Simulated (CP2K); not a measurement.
Runs of CP2K 2026.2 on TePd. Symmetry: F-43m, No. 216, cubic system. The conventional cell has a = 6.621 Å, b = 6.621 Å, c = 6.621 Å, α = 90.00°, β = 90.00°, γ = 90.00°. Pd (site symmetry -43m) has 4 Te at 2.87 Å as nearest neighbours. Te (site symmetry -43m) is surrounded by 4 Pd at 2.87 Å. Measurements of this composition are mostly on another form, of space group No. 194.

```csv
level,cutoff radius of the dispersion sum (A),D3 from the s-dftd3 library (D3_REFERENCE_CODE),cutoff of the non-local correlation (Ry),gap on the mesh (eV),pressure (GPa)
r2SCAN+D4,20,-,-,none,-9.9
r2SCAN+D3(BJ),20,yes,-,none,(a)
r2SCAN+D3(BJ)+ATM,20,yes,-,none,-10.0
r2SCAN+rVV10,-,-,300,none,-9.9
r2SCAN,-,-,-,none,-9.4
```

Alike in all rows: task single point; potentials or basis POTENTIAL_UZH Pd GTH-SCAN-q18, Te GTH-SCAN-q6; TZVP-MOLOPT-SCAN-GTH basis; no spin polarisation; cell as given; k mesh 7 × 7 × 7; smearing fermi-dirac 0.05 eV.

**Question.** Fill in the values left out.

**Answer.** (a) -10.1.

Caveats: the basis of atomic orbitals isn't converged, which shifts pressures, moduli and gaps; pairwise dispersion overbinds metals, which lowers pressure and volume (some runs).

A k mesh can miss the band edges, and the runs leave out spin-orbit coupling on Pd, Te.

A gap of «none» marks a metal or a gap under the smearing width.

Not every run made on this cell is shown here.

Cost: 5 timed runs behind this (inputs of 2 atoms) took 68 to 80 s of wall time each (median 68 s), on one thread of Arm Neoverse V1. Of these: r2SCAN single point, 68 s; r2SCAN+D3(BJ) single point, 68 s; r2SCAN+D4 single point, 68 s. Launch command: `OMP_NUM_THREADS=1 cp2k.psmp -i tepd_scf.inp -o tepd_scf.out`. This isn't a like-for-like benchmark. The hosts were shared with other jobs, which can slow a run.
